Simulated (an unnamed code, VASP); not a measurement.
**Cross-check of Ca2Si between VASP and the unnamed code**

One calculation is typed for both programs; each brings its own data sets. How far apart do they land? The cell is generated by rule, not measured, and may not be a known phase. The cell is taken from a series of runs on this material, whose earlier steps may have relaxed, scaled, displaced or heated it; both programs get it as it stands.

Main program and level: unnamed code; plane waves, with VASP 6.6.1 beside it; PBEsol.

**1. Set-up**

It takes space group Pn-3m (No. 224, cubic). Conventional cell: a = 6.359 Å, b = 6.359 Å, c = 6.359 Å, α = 90.00°, β = 90.00°, γ = 90.00°. Nearest to Si lie 4 Ca at 2.75 Å. Nearest to Ca lie 2 Si at 2.75 Å. Farther neighbours are not listed.

Coordinates:

```
Si Ca
1.0
     6.35884    0.00000    0.00000
     0.00000    6.35884    0.00000
     0.00000    0.00000    6.35884
Si Ca
2 4
Cartesian
  6.3588 0.0000 6.3588
  3.1794 3.1794 3.1794
  1.5897 1.5897 1.5897
  4.7691 4.7691 1.5897
  4.7691 1.5897 4.7691
  1.5897 4.7691 4.7691
```

**2. VASP: relaxation of cell and atoms, PBEsol, pair 1**

The relaxed volume is the usual yardstick between codes: in a stiff, nearly cubic crystal its relative difference is about their pressure difference at one cell divided by the bulk modulus.

Lines of VASP's logs that name or quote its potential files are left out.

Contents of INCAR:

```
SYSTEM = Ca2Si
PREC = Accurate
ENCUT = 500
EDIFF = 1E-07
NELM = 120
ISMEAR = 0
SIGMA = 0.1
LREAL = .FALSE.
ALGO = Normal
GGA = PS
NBANDS = 30
LORBIT = 11
LWAVE = .FALSE.
LCHARG = .FALSE.
ISIF = 3
IBRION = 2
NSW = 80
EDIFFG = -0.005
LASPH = .TRUE.
GGA_COMPAT = .FALSE.
NELMIN = 4
KPAR = 2
```

Contents of POSCAR:

```
Ca2Si
1.0
    6.3588380000      0.0000000000      0.0000000000
    0.0000000000      6.3588380000      0.0000000000
    0.0000000000      0.0000000000      6.3588380000
Si Ca
2 4
Direct
    1.0000000000      0.0000000000      1.0000000000
    0.5000000000      0.5000000000      0.5000000000
    0.2500000000      0.2500000000      0.2500000000
    0.7500000000      0.7500000000      0.2500000000
    0.7500000000      0.2500000000      0.7500000000
    0.2500000000      0.7500000000      0.7500000000
```

Contents of KPOINTS:

```
Automatic mesh
0
Gamma
6 6 6
0 0 0
```

PAW data sets: Si and Ca_sv (PBE family, release 64).

Launch:

```console
mpirun -np 2 vasp_std
```

Numbers of over 12 decimals in the logs are rounded to 6 here.

What it wrote:

```text
[banner, memory and clock lines left out]
running    2 mpi-ranks, on    1 nodes
 distrk:  each k-point on    1 cores,    2 groups
 distr:  one band on    1 cores,    1 groups

 POSCAR found type information on POSCAR SiCa
 POSCAR found :  2 types and       6 ions
|                                                                             |
|               ----> ADVICE to this user running VASP <----                  |
|                                                                             |
|     You enforced a specific xc type in the INCAR file but a different       |
|     [... a line on the potential file left out ...]
|     I HOPE YOU KNOW WHAT YOU ARE DOING!                                     |
|                                                                             |

 LDA part: xc-table for (Slater+PW92), standard interpolation
 POSCAR, INCAR and KPOINTS ok, starting setup
 FFT: planning ... GRIDC
 FFT: planning ... GRID_SOFT
 FFT: planning ... GRID
 WAVECAR not read
 entering main loop
       N       E                     dE             d eps       ncg     rms          rms(c)
DAV:   1     0.412321226970E+03    0.41232E+03   -0.21681E+04  1264   0.133E+03
DAV:   2     0.927750438366E+01   -0.40304E+03   -0.39363E+03  1290   0.393E+02
DAV:   3    -0.193335760289E+02   -0.28611E+02   -0.28102E+02  1920   0.757E+01
DAV:   4    -0.220049393634E+02   -0.26714E+01   -0.26583E+01  2024   0.212E+01
DAV:   5    -0.221139576005E+02   -0.10902E+00   -0.10900E+00  1874   0.401E+00    0.912E+00
DAV:   6    -0.183884719638E+02    0.37255E+01   -0.89865E+00  1428   0.772E+00    0.452E+00
DAV:   7    -0.182828951424E+02    0.10558E+00   -0.16623E+00  1600   0.389E+00    0.183E+00
DAV:   8    -0.182811012187E+02    0.17939E-02   -0.50523E-01  1410   0.273E+00    0.643E-01
DAV:   9    -0.182649227996E+02    0.16178E-01   -0.65166E-02  1448   0.910E-01    0.310E-01
DAV:  10    -0.182659346485E+02   -0.10118E-02   -0.12786E-02  1778   0.445E-01    0.129E-01
DAV:  11    -0.182663399005E+02   -0.40525E-03   -0.34524E-03  1776   0.218E-01    0.107E-01
DAV:  12    -0.182660579594E+02    0.28194E-03   -0.10761E-03  1564   0.204E-01    0.483E-02
DAV:  13    -0.182660414595E+02    0.16500E-04   -0.15670E-04  1784   0.535E-02    0.141E-02
DAV:  14    -0.182660423469E+02   -0.88742E-06   -0.11036E-05  1840   0.132E-02    0.742E-03
DAV:  15    -0.182660425296E+02   -0.18267E-06   -0.29704E-06  1616   0.908E-03    0.171E-03
DAV:  16    -0.182660424512E+02    0.78368E-07   -0.72884E-07  1280   0.398E-03
   1 F= -.18266042E+02 E0= -.18259165E+02  d E =-.182660E+02
 curvature:   0.00 expect dE= 0.000E+00 dE for cont linesearch  0.000E+00
 trial: gam= 0.00000 g(F)=  0.655E-57 g(S)=  0.319E-03 ort = 0.000E+00 (trialstep = 0.100E+01)
 search vector abs. value=  0.319E-03
 bond charge predicted
       N       E                     dE             d eps       ncg     rms          rms(c)
DAV:   1    -0.182681651969E+02   -0.21227E-02   -0.64723E-02  1438   0.206E+00    0.241E-01
DAV:   2    -0.182669245217E+02    0.12407E-02   -0.71559E-03  1712   0.525E-01    0.184E-01
DAV:   3    -0.182661803362E+02    0.74419E-03   -0.40950E-03  1930   0.405E-01    0.337E-02
DAV:   4    -0.182662098774E+02   -0.29541E-04   -0.55546E-04  1658   0.105E-01    0.278E-02
DAV:   5    -0.182662218000E+02   -0.11923E-04   -0.17469E-05  1704   0.202E-02    0.189E-02
DAV:   6    -0.182662296360E+02   -0.78359E-05   -0.18616E-05  1778   0.216E-02    0.553E-03
DAV:   7    -0.182662291940E+02    0.44191E-06   -0.33363E-06  1880   0.609E-03    0.344E-03
DAV:   8    -0.182662283175E+02    0.87654E-06   -0.58461E-07  1256   0.397E-03    0.952E-04
DAV:   9    -0.182662278726E+02    0.44486E-06   -0.54270E-08   906   0.208E-03    0.398E-04
DAV:  10    -0.182662279597E+02   -0.87074E-07   -0.17451E-08   900   0.104E-03
   2 F= -.18266228E+02 E0= -.18259389E+02  d E =-.185508E-03
 trial-energy change:   -0.000186  1 .order   -0.000187   -0.000319   -0.000055
 step:   1.2200(harm=  1.2097)  dis= 0.00000  next Energy=   -18.266234 (dE=-0.192E-03)
 reached required accuracy - stopping structural energy minimisation
```

OUTCAR, selected parts (step 2):

```text
ion  position               nearest neighbor table
   1  0.000  0.000  0.000-   3 2.75   4 2.75   5 2.75   6 2.75
   2  0.500  0.500  0.500-   3 2.75   4 2.75   5 2.75   6 2.75
   3  0.250  0.250  0.250-   1 2.75   2 2.75
   4  0.750  0.750  0.250-   1 2.75   2 2.75
   5  0.750  0.250  0.750-   1 2.75   2 2.75
   6  0.250  0.750  0.750-   1 2.75   2 2.75

  LATTYP: Found a simple cubic cell.
 ALAT       =     6.3588380000

 Subroutine GETGRP returns: Found 48 space group operations
 (whereof 24 operations were pure point group operations)

The static configuration has the point symmetry T_d .
 The point group associated with its full space group is O_h .

 Found     20 irreducible k-points:

   k-points           NKPTS =     20   k-points in BZ     NKDIM =     20   number of bands    NBANDS=     30

   dimension x,y,z NGX =    48 NGY =   48 NGZ =   48
   dimension x,y,z NGXF=    96 NGYF=   96 NGZF=   96

   ENCUT  =  500.0 eV  36.75 Ry    6.06 a.u.  11.59 11.59 11.59*2*pi/ulx,y,z

   NELECT =      48.0000    total number of electrons

 k-points in reciprocal lattice and weights: Automatic mesh
   0.00000000  0.00000000  0.00000000       0.005
   0.16666667  0.00000000  0.00000000       0.028
   0.33333333  0.00000000  0.00000000       0.028
   0.50000000  0.00000000  0.00000000       0.014
   0.16666667  0.16666667  0.00000000       0.056
   0.33333333  0.16666667  0.00000000       0.111
   0.50000000  0.16666667  0.00000000       0.056
   0.33333333  0.33333333  0.00000000       0.056
   0.50000000  0.33333333  0.00000000       0.056
[...]
0.50000000  0.50000000  0.33333333       0.028
   0.50000000  0.50000000  0.50000000       0.005

 average (electrostatic) potential at core
       1 -86.6847       2 -86.6847       3 -49.0647       4 -49.0647       5 -49.0647
       6 -49.0647

 E-fermi :   1.4118

 k-point     1 :       0.0000    0.0000    0.0000
  band No.  band energies     occupation
    ...
     18      -4.5769      2.00000
     19      -0.3295      2.00000
     20      -0.3295      2.00000
     21      -0.3295      2.00000
     22       0.2133      2.00000
     23       1.6316      0.00188
     24       1.6316      0.00188
     25       1.6316      0.00188
     26       2.0676      0.00000
     27       2.0676      0.00000
    ...

 k-point     2 :       0.1667    0.0000    0.0000
  band No.  band energies     occupation
    ...
     20      -0.2406      2.00000
     21      -0.2406      2.00000
     22       0.1373      2.00000
     23       1.3903      1.23968
     24       1.3903      1.23968
     25       1.5583      0.03836
     26       2.0818      0.00000
     27       2.0986      0.00000
     28       2.3593      0.00000
     29       2.6859      0.00000
    ...

 k-point     3 :       0.3333    0.0000    0.0000
  band No.  band energies     occupation
    ...
     20      -0.0493      2.00000
     21       0.0159      2.00000
     22       0.0159      2.00000
     23       0.9154      2.00000
     24       0.9154      2.00000
     25       1.5947      0.00970
     26       2.0244      0.00000
     27       2.1252      0.00000
     28       2.2842      0.00000
     29       3.0561      0.00000
    ...

  Total        0.0199349      0.0199349      0.0199349      0.0000000     -0.0000000      0.0000000
  in kB        0.1238763      0.1238763      0.1238763      0.0000000     -0.0000000      0.0000000
  external PRESSURE =       0.1238763 kB  Pullay stress =       0.0000000 kB

  energy-cutoff  :      500.00
  volume of cell :      257.83
      direct lattice vectors                 reciprocal lattice vectors
     6.364718451 -0.000000000  0.000000000     0.157116141 -0.000000000  0.000000000
     0.000000000  6.364718451  0.000000000     0.000000000  0.157116141 -0.000000000
     0.000000000  0.000000000  6.364718451     0.000000000  0.000000000  0.157116141

 POSITION                                       TOTAL-FORCE (eV/Angst)
 -----------------------------------------------------------------------------------
      6.36472     -0.00000      0.00000        -0.000000      0.000000     -0.000000
      3.18236      3.18236      3.18236        -0.000000      0.000000     -0.000000
      1.59118      1.59118      1.59118         0.000000      0.000000      0.000000
      4.77354      4.77354      1.59118         0.000000     -0.000000      0.000000
      4.77354      1.59118      4.77354        -0.000000      0.000000     -0.000000
      1.59118      4.77354      4.77354         0.000000     -0.000000     -0.000000
 -----------------------------------------------------------------------------------
    total drift:                               -0.000000     -0.000000      0.000000

  FREE ENERGIE OF THE ION-ELECTRON SYSTEM (eV)
  ---------------------------------------------------
  free  energy   TOTEN  =       -18.2662279597 eV

  energy  without entropy=      -18.2525501124  energy(sigma->0) =      -18.25938904

 reached required accuracy - stopping structural energy minimisation

 total charge
# of ion       s       p       d       tot
------------------------------------------
    1        0.824   0.865   0.000   1.689
    2        0.824   0.865   0.000   1.689
    3        2.064   5.841   0.212   8.117
    4        2.064   5.841   0.212   8.117
    5        2.064   5.841   0.212   8.117
    6        2.064   5.841   0.212   8.117
--------------------------------------------------
tot          9.902  25.094   0.849  35.845

[... 3 further parts left out ...]
```

CONTCAR:

```
Ca2Si
   1.00000000000000
     6.3647184510936450   -0.0000000000000000    0.0000000000000000
     0.0000000000000000    6.3647184510936450    0.0000000000000000
     0.0000000000000000    0.0000000000000000    6.3647184510936450
  Si              Ca
     2     4
Direct
     1.0000000000000000    0.0000000000000000    0.0000000000000000
     0.5000000000000000    0.5000000000000000    0.5000000000000000
     0.2500000000000000    0.2500000000000000    0.2500000000000000
     0.7500000000000000    0.7500000000000000    0.2500000000000000
     0.7500000000000000    0.2500000000000000    0.7500000000000000
     0.2500000000000000    0.7500000000000000    0.7500000000000000
```

[end of part 1 of 2]

[Lines on the potential files, build, host, timing and source positions are cut from VASP's logs without a mark.]

[Logs are printed without paths, hosts, clocks, repeated set-up lines and the standing remarks that a program may print on its own settings, such as how far it seeks lower states.]

[Hosts, paths, dates, database ids (printed as entryN), source tags and the programs' standing remarks are cut or masked in the printed files.]

[VASP runs that did not converge can be left out without a line of their own.]
